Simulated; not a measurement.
The cell is AlGaN₂, ordered on the zincblende lattice (P-4m2) with 8 atoms a cell; cell and atoms were relaxed with r2SCAN. The symmetry is P-4m2 (No. 115, tetragonal); a = 3.138 Å, c = 8.851 Å in the conventional setting, 10.89 Å³ an atom. Al is surrounded by 4 N at 1.89–1.90 Å; N is surrounded by 4 Al at 1.90 Å; N is surrounded by 2 Al at 1.89 Å and 2 Ga at 1.95 Å; Ga is surrounded by 4 N at 1.94–1.95 Å; N is surrounded by 4 Ga at 1.94 Å.

```yaml
crystal:
  lattice:
    - [3.13790, 0.00000, 0.00000]
    - [0.00000, 3.13790, 0.00000]
    - [0.00000, 0.00000, 8.85069]
  atoms:
    - { symbol: Al, position: [0.50000, 0.00000, 0.87890] }
    - { symbol: N, position: [0.50000, 0.50000, 0.00000] }
    - { symbol: Al, position: [0.00000, 0.50000, 0.12110] }
    - { symbol: N, position: [0.00000, 0.00000, 0.24084] }
    - { symbol: Ga, position: [0.50000, 0.00000, 0.37099] }
    - { symbol: N, position: [0.50000, 0.50000, 0.50000] }
    - { symbol: Ga, position: [0.00000, 0.50000, 0.62901] }
    - { symbol: N, position: [0.00000, 0.00000, 0.75916] }
```

The questions ask for values computed with a PAW code on this geometry. Simulation only: non-magnetic, and no claim that this is the phase found in nature.

Given (8×8×4 mesh): The PBE gap is direct at Γ: 2.76 eV.

(1) What does PBE+SOC give for the gap (8×8×4 mesh)?

(2) What does r2SCAN give for the gap (8×8×4 mesh)?

(3) Estimate the gap with HSE06 on 6×6×2.

(4) How does the gap change from PBE to PBE0 (6×6×2)?

(5) What are ε∞ and the Born charges with r2SCAN?

## Answers

(1) PBE+SOC gives a direct gap of 2.75 eV at Γ. The gap differs by -0.01 eV from PBE's.

(2) The r2SCAN gap is direct at Γ: 3.26 eV. The gap differs by +0.50 eV from PBE's.

(3) HSE06 gives a direct gap of 4.06 eV at Γ. The gap differs by +1.30 eV from PBE's.

(4) The PBE0 gap is direct at Γ: 4.77 eV. The gap differs by +2.01 eV from PBE's.

(5) The clamped-ion dielectric constant comes out as 4.81 along x and y, 4.80 along z. Born charges, averaged over directions: Al +2.61, N -2.65 to -2.54, Ga +2.58 e. The program notes that the ground state's band table doesn't vouch for all the bands that the response reads.

Only the levels marked +SOC include spin-orbit coupling.

The meshes of the hybrids are coarse, so their gaps aren't converged to the digits shown.

Run times: 8 timed runs behind this (inputs of 8 atoms) took 5.4 to 35 s of wall time each (median 25 s), on 2 threads of AMD EPYC 7R13 (Zen 3), plus one NVIDIA H100 GPU for 4 of the runs. For example: PBE band structure, 7.5 s on 2 threads; r2SCAN single point, 11 s on 2 threads; PBE0 single point, 24 s on one NVIDIA H100 GPU, with 2 threads; HSE06 single point, 28 s on one NVIDIA H100 GPU, with 2 threads; PBE relaxation, 30 s on 2 threads; r2SCAN relaxation, 35 s on 2 threads. Launch command of the longest: `dft run input.yaml --threads 2 --pin off --max-ram 20275MiB --backend cpu --events-out ev --progress --plain --runs-dir out`. Each time covers all that its run computed. The hosts were shared, and the program was a development build.
